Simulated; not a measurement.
All numbers below come from DFT PBE, scalar-relativistic, plane waves, PAW. All cells share a 420 eV cutoff and Γ-centred k meshes spaced at most about 0.3 Å⁻¹ (about 0.25 or finer for metals, 2π included). No spin polarisation.

Each guess is relaxed in cell and atoms at zero pressure, on a coarse mesh first where it starts far from rest and then on a converged one. The steps can't lower the symmetry of the start, but it can rise. Energies are static (0 K, no zero-point motion).

Two unrelaxed guesses for Hf3GeW:

A.

```
Hf Ge W
1.0
     4.64935    0.00000    0.00000
     0.00000    4.64935    0.00000
     0.00000    0.00000    4.64935
Hf Ge W
3 1 1
Direct
  0.50000 0.50000 0.00000
  0.00000 0.50000 0.50000
  0.50000 0.00000 0.50000
  0.00000 0.00000 0.00000
  0.50000 0.50000 0.50000
```

B.

```
Hf Ge W
1.0
     4.53539    0.00000    0.00000
     0.00000    4.53539    0.00000
     0.00000    0.00000    4.53539
Hf Ge W
3 1 1
Direct
  0.50000 0.50000 0.00000
  0.00000 0.50000 0.50000
  0.50000 0.00000 0.50000
  0.50000 0.50000 0.50000
  0.00000 0.00000 0.00000
```

Question: Which guess leads to the lower structure, and by how much?

Answer: B ends lower, by 112 meV/atom. A: Pm-3m at 20.1 Å³/atom → Pm-3m (antiperovskite type) at 25.8 Å³/atom; B: Pm-3m at 18.7 Å³/atom → Pm-3m (antiperovskite type) at 23.0 Å³/atom. Counting Hf or W atoms around Ge (for each partner element, those within 1.25 times its shortest distance or 1.15 times the sum of covalent radii, where it is the nearest in units of that sum or under 1.3; the shortest distance is added where it is long for a bond), the end of A has Ge 12 from 3.6 Å and the end of B has Ge 6. End of A. Conventional cell: a = 5.052 Å. Hf is surrounded by 2 W at 2.53 Å, 4 Ge at 3.57 Å and 8 Hf at 3.57 Å; Ge has 12 Hf at 3.57 Å; around W lie 6 Hf at 2.53 Å. End of B. Conventional cell: a = 4.864 Å. Hf has 2 Ge at 2.43 Å, 4 W at 3.44 Å and 8 Hf at 3.44 Å; Ge is surrounded by 6 Hf at 2.43 Å; W is surrounded by 12 Hf at 3.44 Å.

Ends held by symmetry can be saddle points. Neither end is the lowest form computed: that has space group P-6m2 (No. 187) and lies 0.52 eV/atom below the better end. Even the lowest of the cells shown lies +0.89 eV/atom against the elements. Spin–orbit coupling, which can matter for Hf and W, is left out. Some types were kept out of the candidates beforehand, so the set may lack a known form.
